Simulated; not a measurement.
**ThSi (FeB type): other levels of theory at one geometry**

One table from this session's results is given with a row withheld; the runs are named, their logs left out.

Program: an electronic-structure code. Level of theory: DFT at several levels, plane waves, PAW. These are calculated values, not measurements.

### Starting point

It takes space group Pnma (No. 62, orthorhombic). The conventional cell has a = 7.924 Å, b = 4.157 Å, c = 5.900 Å, α = 90.00°, β = 90.00°, γ = 90.00°. Th (site symmetry m) is surrounded by 7 Si at 3.05 to 3.21 Å. Around Si (site symmetry m) lie 2 Si at 2.64 Å and 7 Th at 3.05 to 3.21 Å.

Structure file:

```
CELL_PARAMETERS angstrom
7.92393 0.00000 0.00000
0.00000 4.15733 0.00000
0.00000 0.00000 5.89965
ATOMIC_POSITIONS crystal
Th 0.82025 0.25000 0.12427
Th 0.32025 0.25000 0.37573
Th 0.17975 0.75000 0.87573
Th 0.67975 0.75000 0.62427
Si 0.96181 0.25000 0.62822
Si 0.46181 0.25000 0.87178
Si 0.03819 0.75000 0.37178
Si 0.53819 0.75000 0.12822
```

This cell comes from an earlier session at PBE: 24.294 Å³/atom at 0.00 GPa, on a 4×8×6 mesh, a metal on this mesh.

Levels to run: PBE+SOC; r²SCAN; PBEsol; LDA. Hardware: 4 threads of Arm Neoverse V1, shared host.

Set-up of the first run:

Input file input.yaml:

```yaml
crystal:
  lattice:
    - [7.9239293736, 0.0, 0.0]
    - [0.0, 4.1573316375, 0.0]
    - [0.0, 0.0, 5.8996461092]
  atoms:
    - { symbol: Th, position: [0.8202495778, 0.25, 0.1242680722] }
    - { symbol: Th, position: [0.3202495778, 0.25, 0.3757319278] }
    - { symbol: Th, position: [0.1797504222, 0.75, 0.8757319278] }
    - { symbol: Th, position: [0.6797504222, 0.75, 0.6242680722] }
    - { symbol: Si, position: [-0.0381878036, 0.25, 0.6282177568] }
    - { symbol: Si, position: [0.4618121964, 0.25, 0.8717822432] }
    - { symbol: Si, position: [1.0381878036, 0.75, 0.3717822432] }
    - { symbol: Si, position: [0.5381878036, 0.75, 0.1282177568] }
basis:
  ecutwfc: 420
  ecutrho_ratio: 4
kpoints:
  mp_grid: { grid: [4, 8, 6] }
hamiltonian:
  xc: pbe
scf:
  occupations: { method: gaussian, width: 0.05 }
output:
  forces: true
  stress: true
  eigenvalues: true
  populations: true
  hubbard: { sites: [{ species: Th, l: f }] }
  dos: { projected: true, de: 0.02 }
  write_density: true
  write_potential: true
  elf: true
  volumetric_format: npy
magnetization:
  noncollinear: true
  spin_orbit: true
```

Command:

```sh
> dft run input.yaml --threads 4 --pin off --max-ram 8192MiB --backend cpu --events-out ev --progress --plain --runs-dir out
```

Among the steps run: PBE+SOC; r²SCAN; PBEsol; LDA.

One of the session's tables, all rows but one given; the rest of the session is left out.

| level | pressure (GPa) |
| --- | --- |
| PBE | 0.0 |
| LDA | ? |
| PBEsol | -3.0 |
| PBE+SOC | -0.4 |
| r²SCAN | 0.5 |

**Question.** Estimate the row for LDA.

The run gave: pressure (GPa): -4.6. In the column «pressure (GPa)» it is the lowest.

The pressure runs from -4.6 GPa (LDA) to 0.5 GPa (r²SCAN); a negative pressure means that level wants a smaller cell, a positive one a larger cell. Total energies of different levels have different zeros and can't be compared.

Wall times with 8 atoms in the input: LDA single point, 12 s; PBEsol single point, 12 s; r2SCAN single point, 26 s; PBE single point, 72 s; PBE single point with spin-orbit coupling, 2.1 min. They ran on 4 threads of Arm Neoverse V1. Each time covers all that its run computed. The machines were shared, so the times are rough. The program was a development build.
